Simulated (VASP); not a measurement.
# TiB (Cmcm) in VASP: single point with LDA

Aim: the single point of TiB with LDA.

All numbers are computed with VASP 6.6.1; they aren't measurements. Logs are shortened: lines on timing, memory, paths and dates and some standing lists are left out, and cuts for length are marked.

### Step 1. The cell of the first run

Symmetry: Cmcm, No. 63, orthorhombic system. The conventional cell has a = 3.226 Å, b = 8.349 Å, c = 3.010 Å, α = 90.00°, β = 90.00°, γ = 90.00°. Ti (site symmetry m2m) has 7 B at 2.32 to 2.48 Å as nearest neighbours. Around B (site symmetry m2m) lie 2 B at 1.79 Å.

The cell was built by a generator and needn't be a form met in nature.

### Step 2. Single point, LDA (relaxed again under DFT LDA, scalar-relativistic, plane waves, PAW)

Input file INCAR:

```
SYSTEM = TiB
PREC = Accurate
ENCUT = 520
EDIFF = 1E-6
ISMEAR = 0
SIGMA = 0.1
LREAL = .False.
LASPH = .True.
NELM = 100
ALGO = Fast
ISIF = 2
LWAVE = .False.
LCHARG = .False.
NBANDS = 23
```

Input file KPOINTS:

```
Automatic mesh
0
Gamma
  14 14 14
  0 0 0
```

Input file POSCAR:

```
TiB
1.0
    1.6128020145     -4.1746916574      0.0000000000
    1.6128020145      4.1746916574      0.0000000000
    0.0000000000      0.0000000000      3.0096197853
Ti B
2 2
Direct
    0.8558872742      0.1441127258      0.7500000000
    0.1441127258      0.8558872742      0.2500000000
    0.5584616113      0.4415383887      0.7500000000
    0.4415383887      0.5584616113      0.2500000000
```

Potentials or basis: VASP PAW LDA potentials, release 64 (Ti_sv, B).

The run is started by

```bash
> cat potpaw_LDA.64/Ti_sv/POTCAR potpaw_LDA.64/B/POTCAR > POTCAR
> mpirun -np 1 vasp_std > vasp.out
```

OUTCAR:

```text
SYSTEM = TiB
   PREC = Accurate
   ENCUT = 520
   EDIFF = 1E-6
   ISMEAR = 0
   LREAL = .False.
   LASPH = .True.
   NELM = 100
   ISIF = 2

 ion  position               nearest neighbor table
   1  0.856  0.144  0.750-   4 2.32   4 2.32   4 2.32   4 2.32   3 2.34   3 2.34   3 2.48   2 2.83
                             2 2.83   2 2.83   2 2.83   2 2.84   2 2.84
   2  0.144  0.856  0.250-   3 2.32   3 2.32   3 2.32   3 2.32   4 2.34   4 2.34   4 2.48   1 2.83
                             1 2.83   1 2.83   1 2.83   1 2.84   1 2.84
   3  0.558  0.442  0.750-   4 1.79   4 1.79   2 2.32   2 2.32   2 2.32   2 2.32   1 2.34   1 2.34
                             1 2.48
   4  0.442  0.558  0.250-   3 1.79   3 1.79   1 2.32   1 2.32   1 2.32   1 2.32   2 2.34   2 2.34
                             2 2.48

  LATTYP: Found a base centered orthorhombic cell.
 ALAT       =     3.2256040290
 B/A-ratio  =     2.5884712568
 C/A-ratio  =     0.9330406827

  Lattice vectors:

 A1 = (   1.6128020145,  -4.1746916574,   0.0000000000)
 A2 = (   1.6128020145,   4.1746916574,   0.0000000000)
 A3 = (   0.0000000000,   0.0000000000,   3.0096197853)

Analysis of symmetry for initial positions (statically):
=====================================================================
 Subroutine PRICEL returns:
 Original cell was already a primitive cell.

 Routine SETGRP: Setting up the symmetry group for a
 base centered orthorhombic supercell.

 Subroutine GETGRP returns: Found  8 space group operations
 (whereof  4 operations were pure point group operations)
 out of a pool of  8 trial point group operations.

The static configuration has the point symmetry C_2h.
 The point group associated with its full space group is D_2h.

Analysis of symmetry for dynamics (positions and initial velocities):
=====================================================================
 Subroutine PRICEL returns:
 Original cell was already a primitive cell.

 Routine SETGRP: Setting up the symmetry group for a
 base centered orthorhombic supercell.

 Subroutine GETGRP returns: Found  8 space group operations
 (whereof  4 operations were pure point group operations)
 out of a pool of  8 trial point group operations.

The dynamic configuration has the point symmetry C_2h.
 The point group associated with its full space group is D_2h.

 Subroutine INISYM returns: Found  8 space group operations
 (whereof  4 operations are pure point group operations),
 and found     1 'primitive' translations

----------------------------------------------------------------------------------------

                                     Primitive cell

  volume of cell :      40.5272

  direct lattice vectors                    reciprocal lattice vectors
     1.612802014 -4.174691657  0.000000000     0.310019454 -0.119769325  0.000000000
     1.612802014  4.174691657  0.000000000     0.310019454  0.119769325  0.000000000
     0.000000000  0.000000000  3.009619785     0.000000000  0.000000000  0.332267885

  length of vectors
     4.475397275  4.475397275  3.009619785     0.332350347  0.332350347  0.332267885

  position of ions in fractional coordinates (direct lattice)
     0.855887274  0.144112726  0.750000000
     0.144112726  0.855887274  0.250000000
     0.558461611  0.441538389  0.750000000
     0.441538389  0.558461611  0.250000000

  ion indices of the primitive-cell ions
   primitive index   ion index
                 1           1
                 2           2
                 3           3
                 4           4

----------------------------------------------------------------------------------------

 KPOINTS: Automatic mesh

Automatic generation of k-mesh.
 Grid dimensions read from file:
 generate k-points for:   14   14   14

 Generating k-lattice:

  Cartesian coordinates                     Fractional coordinates (reciprocal lattice)
     0.022144247 -0.008554952  0.000000000     0.071428571  0.000000000  0.000000000
     0.022144247  0.008554952  0.000000000     0.000000000  0.071428571  0.000000000
     0.000000000  0.000000000  0.023733420     0.000000000  0.000000000  0.071428571

  Length of vectors
     0.023739310  0.023739310  0.023733420

  Shift w.r.t. Gamma in fractional coordinates (k-lattice)
     0.000000000  0.000000000  0.000000000

 Subroutine IBZKPT returns following result:
 ===========================================

 Found    456 irreducible k-points:

 Following reciprocal coordinates:
            Coordinates               Weight
  0.000000  0.000000  0.000000      1.000000
  0.071429 -0.000000  0.000000      4.000000
  0.142857  0.000000  0.000000      4.000000
  0.214286 -0.000000  0.000000      4.000000
  0.285714  0.000000  0.000000      4.000000
  0.357143 -0.000000  0.000000      4.000000
[... 16 lines left out ...]
  0.214286  0.142857  0.000000      4.000000
  0.285714  0.142857  0.000000      4.000000
 [... further k-points ...]
   k-points           NKPTS =    456   k-points in BZ     NKDIM =    456   number of bands    NBANDS=     23
   number of dos      NEDOS =    301   number of ions     NIONS =      4
   total plane-waves  NPLWV =  31104
   dimension x,y,z NGX =    36 NGY =   36 NGZ =   24
   dimension x,y,z NGXF=    72 NGYF=   72 NGZF=   48
   ions per type =               2   2
   NGX,Y,Z   is equivalent  to a cutoff of  13.37, 13.37, 13.26 a.u.
   NGXF,Y,Z  is equivalent  to a cutoff of  26.75, 26.75, 26.51 a.u.
 SYSTEM =  TiB
   PREC   = accura    normal or accurate (medium, high low for compatibility)
   ISTART =      0    job   : 0-new  1-cont  2-samecut
   ICHARG =      2    charge: 1-file 2-atom 10-const
   ISPIN  =      1    spin polarized calculation?
   LNONCOLLINEAR =      F non collinear calculations
   LSORBIT =      F    spin-orbit coupling
   LASPH  =      T    aspherical Exc in radial PAW
   ENCUT  =  520.0 eV  38.22 Ry    6.18 a.u.   8.32  8.32  5.60*2*pi/ulx,y,z
   NELM   =    100;   NELMIN=  2; NELMDL= -5     # of ELM steps
   EDIFF  = 0.1E-05   stopping-criterion for ELM
   LREAL  =      F    real-space projection
   EDIFFG = 0.1E-04   stopping-criterion for IOM
   NSW    =      0    number of steps for IOM
   IBRION =     -1    ionic relax: 0-MD 1-quasi-New 2-CG
   NFREE  =      0    steps in history (QN), initial steepest desc. (CG)
   ISIF   =      2    stress and relaxation
   ISYM   =      2    0-nonsym 1-usesym 2-fastsym
   POTIM  = 0.5000    time-step for ionic-motion
   TEBEG  =    0.0;   TEEND  =   0.0 temperature during run
   PSTRESS=    0.0 pullay stress
   NELECT =      30.0000    total number of electrons
   NUPDOWN=      -1.0000    fix difference up-down
   EMIN   =  10.00;   EMAX   =-10.00  energy-range for DOS
   EFERMI =   0.00;   METHOD = LEGACY
   ISMEAR =     0;   SIGMA  =   0.10  broadening in eV -4-tet -1-fermi 0-gaus
   EFERMI_NEDOS =   21; number of points for ismear=-14 and -15
   IALGO  =     68    algorithm
   IMIX   =      4    mixing-type and parameters
     AMIX     =   0.40;   BMIX     =  1.00
     AMIX_MAG =   1.60;   BMIX_MAG =  1.00
  volume/ion in A,a.u.               =      10.13        68.37
  Fermi-wavevector in a.u.,A,eV,Ry     =   1.480924  2.798541 29.839441  2.193137
  Thomas-Fermi vector in A             =   2.594898
   LORBIT       =      0    0 simple, 1 ext, 2 COOP (PROOUT), +10 PAW based schemes
   GGA     = CA    functional components
   LHFCALC =     F    Hartree Fock is set to
   AEXX    =    0.0000 exact exchange contribution
   IVDW    =     0    specifies the selected vdW correction
   LEPSILON=     F    determine dielectric tensor
   LRPA    =     F    only Hartree local field effects (RPA)
 non-spin polarized calculation
 RMM-DIIS sequential band-by-band and
 Gauss-broadening in eV      SIGMA  =   0.10
  energy-cutoff  :      520.00
  volume of cell :       40.53
 maximum number of plane-waves:      1110
 NGX is ok and might be reduce to    36
   NGX = 17   NGY = 17   NGZ = 11

 number of electron      30.0000000 magnetization

 Free energy of the ion-electron system (eV)
  ---------------------------------------------------
  ext. energy  EPLUGINS =         0.00000000
  ---------------------------------------------------
  free energy    TOTEN  =       -35.57756662 eV

  energy without entropy =      -35.56770624  energy(sigma->0) =      -35.57263643

 E-fermi :   9.0934     XC(G=0): -12.8349

 val. band max:        9.0919599624   @ k =   0.1429   0.1429   0.2143
 cond. band min:       9.0937209639   @ k =  -0.2143   0.2143   0.3571
 fundamental gap:      0.0017610015
 Fermi energy:         9.0934492395

 k-point     1 :       0.0000    0.0000    0.0000
  band No.  band energies     occupation
      1     -46.3796      2.00000
      2     -46.1974      2.00000
      3     -23.3034      2.00000
      4     -23.0179      2.00000
      5     -22.9300      2.00000
      6     -22.8513      2.00000
[... 15 lines left out ...]
     22      14.9228      0.00000
     23      15.3546      0.00000

 k-point     2 :       0.0714   -0.0000    0.0000
  band No.  band energies     occupation
      1     -46.3768      2.00000
      2     -46.1987      2.00000
      3     -23.3002      2.00000
      4     -23.0297      2.00000
      5     -22.9258      2.00000
      6     -22.8589      2.00000
[... 15 lines left out ...]
     22      14.6091      0.00000
     23      15.5705      0.00000

 k-point     3 :       0.1429    0.0000    0.0000
  band No.  band energies     occupation
      1     -46.3690      2.00000
      2     -46.2028      2.00000
      3     -23.2922      2.00000
      4     -23.0618      2.00000
      5     -22.9139      2.00000
      6     -22.8786      2.00000
[... 15 lines left out ...]
     22      14.0572      0.00000
     23      16.0066      0.00000

 k-point     4 :       0.2143   -0.0000    0.0000
  band No.  band energies     occupation
      1     -46.3568      2.00000
      2     -46.2094      2.00000
      3     -23.2841      2.00000
      4     -23.1063      2.00000
      5     -22.9011      2.00000
      6     -22.8953      2.00000
[... 15 lines left out ...]
     22      13.7336      0.00000
     23      15.7373      0.00000

 k-point     5 :       0.2857    0.0000    0.0000
  band No.  band energies     occupation
      1     -46.3416      2.00000
      2     -46.2184      2.00000
      3     -23.2813      2.00000
      4     -23.1545      2.00000
      5     -22.9156      2.00000
      6     -22.8721      2.00000
[... 15 lines left out ...]
     22      14.1393      0.00000
     23      15.9383      0.00000

 k-point     6 :       0.3571   -0.0000    0.0000
  band No.  band energies     occupation
      1     -46.3254      2.00000
      2     -46.2291      2.00000
      3     -23.2852      2.00000
      4     -23.1974      2.00000
      5     -22.9167      2.00000
      6     -22.8472      2.00000
[... 15 lines left out ...]
     22      14.3779      0.00000
     23      14.5882      0.00000

 k-point     7 :       0.4286   -0.0000    0.0000
  band No.  band energies     occupation
      1     -46.3113      2.00000
      2     -46.2393      2.00000
      3     -23.2916      2.00000
      4     -23.2272      2.00000
      5     -22.9094      2.00000
      6     -22.8255      2.00000
[... 353 lines left out ...]
     22      14.5548      0.00000
     23      15.6024      0.00000

 k-point    21 :      -0.0714    0.0714    0.0000
  band No.  band energies     occupation
      1     -46.3775      2.00000
      2     -46.1995      2.00000
      3     -23.2959      2.00000
      4     -23.0225      2.00000
      5     -22.9267      2.00000
      6     -22.8467      2.00000
[... 15 lines left out ...]
     22      15.0088      0.00000
     23      15.1529      0.00000

 k-point    22 :       0.1429    0.1429    0.0000
  band No.  band energies     occupation
      1     -46.3482      2.00000
      2     -46.2117      2.00000
      3     -23.3019      2.00000
      4     -23.1298      2.00000
      5     -22.9418      2.00000
      6     -22.8827      2.00000
[... 15 lines left out ...]
     22      14.2513      0.00000
     23      16.5555      0.00000

 k-point    23 :       0.2143    0.1429    0.0000
  band No.  band energies     occupation
      1     -46.3336      2.00000
      2     -46.2207      2.00000
      3     -23.3119      2.00000
      4     -23.1601      2.00000
      5     -22.9545      2.00000
      6     -22.8602      2.00000
[... 15 lines left out ...]
     22      14.5378      0.00000
     23      15.9213      0.00000

 k-point    24 :       0.2857    0.1429    0.0000
  band No.  band energies     occupation
      1     -46.3183      2.00000
      2     -46.2322      2.00000
      3     -23.3219      2.00000
      4     -23.1816      2.00000
      5     -22.9492      2.00000
      6     -22.8365      2.00000
[... 15 lines left out ...]
     22      15.2437      0.00000
     23      17.4055      0.00000

 [... further k-points ...]

------------------------ aborting loop because EDIFF is reached ----------------------------------------

  FORCE on cell =-STRESS in cart. coord.  units (eV):
  Direction    XX          YY          ZZ          XY          YZ          ZX
  --------------------------------------------------------------------------------------
  -------------------------------------------------------------------------------------
  Total        0.1051835      0.0903410      0.0927055      0.0000000      0.0000000      0.0000000
  in kB        4.1582548      3.5714815      3.6649583      0.0000000      0.0000000      0.0000000
  external PRESSURE =       3.7982315 kB  Pullay stress =       0.0000000 kB

 VOLUME and BASIS-vectors are now :
 -----------------------------------------------------------------------------
  energy-cutoff  :      520.00
  volume of cell :       40.53
      direct lattice vectors                 reciprocal lattice vectors
     1.612802014 -4.174691657  0.000000000     0.310019454 -0.119769325  0.000000000
     1.612802014  4.174691657  0.000000000     0.310019454  0.119769325  0.000000000
     0.000000000  0.000000000  3.009619785     0.000000000  0.000000000  0.332267885

 POSITION                                       TOTAL-FORCE (eV/Angst)
 -----------------------------------------------------------------------------------
      1.61280     -2.97144      2.25721         0.000000      0.017731     -0.000000
      1.61280      2.97144      0.75240         0.000000     -0.017731      0.000000
      1.61280     -0.48812      2.25721         0.000000     -0.002202     -0.000000
      1.61280      0.48812      0.75240         0.000000      0.002202     -0.000000
 -----------------------------------------------------------------------------------
    total drift:                                0.000000     -0.000000      0.000000

  FREE ENERGIE OF THE ION-ELECTRON SYSTEM (eV)
  ---------------------------------------------------
  free  energy   TOTEN  =       -35.5775666182 eV

  energy  without entropy=      -35.5677062423  energy(sigma->0) =      -35.57263643
```

Run time: 13 min. Hardware: 1 thread of Intel Xeon 6975P-C (Granite Rapids), shared host; peak memory 0.44 GiB.

What came out:

* Free energy: -35.5776 eV
* Pressure: 0.4 GPa
* Largest force: 0.018 eV/Å
* Band gap on the k mesh: none (metal or under the smearing width)

Forces on the atoms (eV/Å):
```
Ti   0.000  0.018  0.000
Ti   0.000 -0.018  0.000
B    0.000 -0.002  0.000
B    0.000  0.002  0.000
```

Levels at points of the mesh, in eV from the Fermi level:
| k point | band 13 | band 14 | band 15 | band 16 | band 17 | band 18 |
| --- | --- | --- | --- | --- | --- | --- |
| (0.00, 0.00, 0.00) | -1.61 | -1.47 | 0.40 | 1.33 | 1.87 | 2.30 |
| (0.50, 0.00, 0.00) | -2.37 | -1.04 | 0.54 | 0.56 | 1.89 | 2.43 |
| (0.50, 0.50, 0.00) | -1.74 | -1.42 | -0.10 | 1.89 | 2.41 | 2.73 |
| (0.00, 0.00, 0.50) | -1.85 | -1.85 | -0.70 | -0.70 | 3.42 | 3.42 |
| (0.50, 0.00, 0.50) | -2.21 | -2.21 | -0.26 | -0.26 | 3.32 | 3.32 |
| (0.50, 0.50, 0.50) | -0.96 | -0.96 | 0.21 | 0.21 | 1.47 | 1.47 |
